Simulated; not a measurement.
An input:

```yaml
crystal:
  lattice:
    - [3.3280716152, 0.0, 0.0]
    - [-1.6640358076, 2.8821945644, 0.0]
    - [0.0, 0.0, 5.2121495536]
  atoms:
    - { symbol: Sc, position: [0.3333333333, 0.6666666667, 0.25] }
    - { symbol: Sc, position: [0.6666666667, 0.3333333333, 0.75] }
hamiltonian:
  xc: r2scan
  pseudopotentials:
    kind: paw
    paw:
      Sc: "pseudopotentials/Sc.paw"
basis:
  ecutwfc: 500
  fft_grid_basis: typed
kpoints:
  mp_grid: { grid: [16, 16, 9], shift: [0, 0, 0] }
magnetization:
  spin_polarized: false
scf:
  occupations: { method: fermi_dirac, width: 0.1 }
  lower_state_search: "off"
output:
  stress: true
  write_density: true
  write_potential: true
  elf: true
  volumetric_format: npy
```

and its output:

```
Engine: dft, aarch64-unknown-linux-gnu
Pseudopotentials: kind: paw
Pseudopotential: Sc, paw, valence charge 11, recommended cutoff 500 eV (meta_gga) 
Functional definition: r2SCAN
  parameter k0 = 0.174
  parameter k1 = 0.065
  parameter a1 = 4.9479
  exchange = r2scan_x(k0 = k0, k1 = k1, a1 = a1)
  correlation = r2scan_c
Crystal: 2 atoms, lattice volume = 49.996 Å³
Basis set: ecut = 500 eV, 1243 PW (Γ), exchange–correlation on 100×100×160 points (64 copies of the dense FFT grid, shifted against one another)
Bands: 15, of which v1, the nominal top of the filled ones, is band 11 counted from 1 (10 counted from 0)
Symmetry: 24 space group operations
Space group: P63/mmc (ITA 194), of the structure as read, at distance tolerance 3.7e-5 Å
k-points: 150 of 2304
Non-local potential: Sc, projectors of the file, l = 0: 3, l = 1: 2, l = 2: 3, l = 3: 1
PAW form: soft (Blöchl's): semilocal exchange-correlation on the pseudo side does not see the compensation charge
PAW frozen core: Sc, regenerated for the run's functional (the file was generated under x = pbe(κ = 0.804, μ = 0.2195149727645171), c = pbe(β = 0.06672455060314922))
PAW one-centre angular grid: Sc, 590 points (default); XC on 160 Gauss nodes
Initial density: superposition of atomic densities (neutral atoms: chi_scale 0, normalization atom), corrected by the library's trained network
Initial wavefunctions: pseudopotential atomic-orbital guess
Functional: x = r2scan, c = r2scan; τ floored in thin density (d = 2e-4 eV/Å³)
SCF iter   1: F=-4281.177064 eV  HF=-4281.179331 eV  |F-HF|=2.27e-3  |Δ(HF+E_count)|=         —  Δρ=1.09e-2  dr2=6.03e-2  dr2_τ=4.94e-3  ethr=1.77e-3  ⟨swp⟩=3.1  Hψ=10251  notcnv=0
SCF iter   2: F=-4281.200624 eV  HF=-4281.207705 eV  |F-HF|=7.08e-3  |Δ(HF+E_count)|=   2.84e-2  Δρ=4.84e-3  dr2=1.37e-2  dr2_τ=3.89e-4  ethr=2.74e-4  ⟨swp⟩=3.0  Hψ=6001  notcnv=0
SCF iter   3: F=-4281.205211 eV  HF=-4281.205056 eV  |F-HF|=1.55e-4  |Δ(HF+E_count)|=   2.65e-3  Δρ=7.24e-4  dr2=1.43e-4  dr2_τ=4.56e-5  ethr=6.24e-5  ⟨swp⟩=2.7  Hψ=4864  notcnv=0
SCF iter   4: F=-4281.205241 eV  HF=-4281.205231 eV  |F-HF|=1.04e-5  |Δ(HF+E_count)|=   1.75e-4  Δρ=1.76e-4  dr2=8.22e-6  dr2_τ=7.57e-7  ethr=6.50e-7  ⟨swp⟩=2.2  Hψ=4442  notcnv=0
SCF iter   5: F=-4281.205242 eV  HF=-4281.205242 eV  |F-HF|=2.12e-7  |Δ(HF+E_count)|=   1.10e-5  Δρ=2.56e-5  dr2=1.37e-7  dr2_τ=1.99e-8  ethr=3.74e-8  ⟨swp⟩=3.0  Hψ=3803  notcnv=0
SCF iter   6: F=-4281.205242 eV  HF=-4281.205242 eV  |F-HF|=3.64e-9  |Δ(HF+E_count)|=   2.33e-7  Δρ=3.23e-6  dr2=5.00e-9  dr2_τ=3.43e-10  ethr=4.55e-10  ⟨swp⟩=6.9  Hψ=11378  notcnv=0
SCF 1 converged in 6 iterations: F = -4281.205242 eV  dr2 = 5.00e-9
SCF converged after 6 iterations
Free energy (F): -4281.205242 eV
Harris-Foulkes:  -4281.205242 eV  (|F-HF|=3.64e-9)
Internal energy: -4281.084985 eV  (E = F + TS)
E sigma→0 (E₀):  -4281.145113 eV
Entropy (-TS):   -0.120257 eV (-60.129 meV/atom)
Fermi energy:    9.122645 eV
--- Per-component energies (eV) ---
  E_band       = -363.783789
  E_kinetic    = 519.739308
  E_local      = -1690.809122  (includes V_loc(G=0)·N_el)
  E_nonlocal   = 163.576029
  E_hartree    = 574.865688
  E_xc         = -199.582756
  E_vxc        = -282.074174  (∫ρ·V_xc dr)
  E_paw        = -1927.787301  (= ΣΔE_a)
  E_vpaw       = -242.558288  (= ΣTr[D̂ρ^β])
  E_aug_tail   = 0.000010  (compensation charges beyond the density's cutoff)
  E_vtau       = 18.607717  (kinetic-family band-sum trace: ∫τ·v_τ [+ j·A + Jᵃ·Aᵃ] dr)
  E_ewald      = -1720.609856
  E_core_change = -0.476984  (= ΣΔE_core)
  E_smearing   = -0.120257  (= −TS)
  E_closure    = -0.000000  (closes the sum)
  Σ components = -4281.205242   (vs F -4281.205242, Δ=0.00e0)
--- Stress (GPa, compression-positive) ---
       -0.002730       0.000000       0.000000
        0.000000      -0.002730      -0.000000
        0.000000      -0.000000      -0.016652
  P = ⅓ Tr σ = -0.0074 GPa (-0.074 kbar)
--- Band table (eV; the first three rows and the last of 150) ---
  k-point 0: bands = ["-42.4669", "-42.3992", "-20.2996", "-19.9533", "-19.9533", "-19.8906", "-19.8906", "-19.8760", "3.6611", "7.4480", "9.5082", "10.9131", "10.9131", "11.1510", "11.3783"]
  k-point 1: bands = ["-42.4649", "-42.4013", "-20.2873", "-19.9514", "-19.9514", "-19.8925", "-19.8925", "-19.8892", "3.7471", "7.2930", "9.5203", "10.8704", "10.8704", "11.0908", "11.3249"]
  k-point 2: bands = ["-42.4590", "-42.4071", "-20.2516", "-19.9460", "-19.9460", "-19.9272", "-19.8980", "-19.8980", "4.0009", "6.8595", "9.5975", "10.8003", "10.8003", "10.9186", "11.1916"]
  k-point 149: bands = ["-42.3976", "-42.3967", "-20.2069", "-20.2044", "-20.1076", "-20.0842", "-19.9476", "-19.9435", "8.5365", "8.6100", "9.0046", "9.1906", "9.3545", "9.5094", "11.6038"]
```

Command:

```sh
dft run input.yaml --threads 2 --pin off --max-ram 5120MiB --backend cpu --events-out ev --progress --plain --runs-dir out
```

On 2 threads of Arm Neoverse V2 (shared host) this took about 7.4 s of wall time and 15 s of CPU time, with 0.51 GiB at the peak.
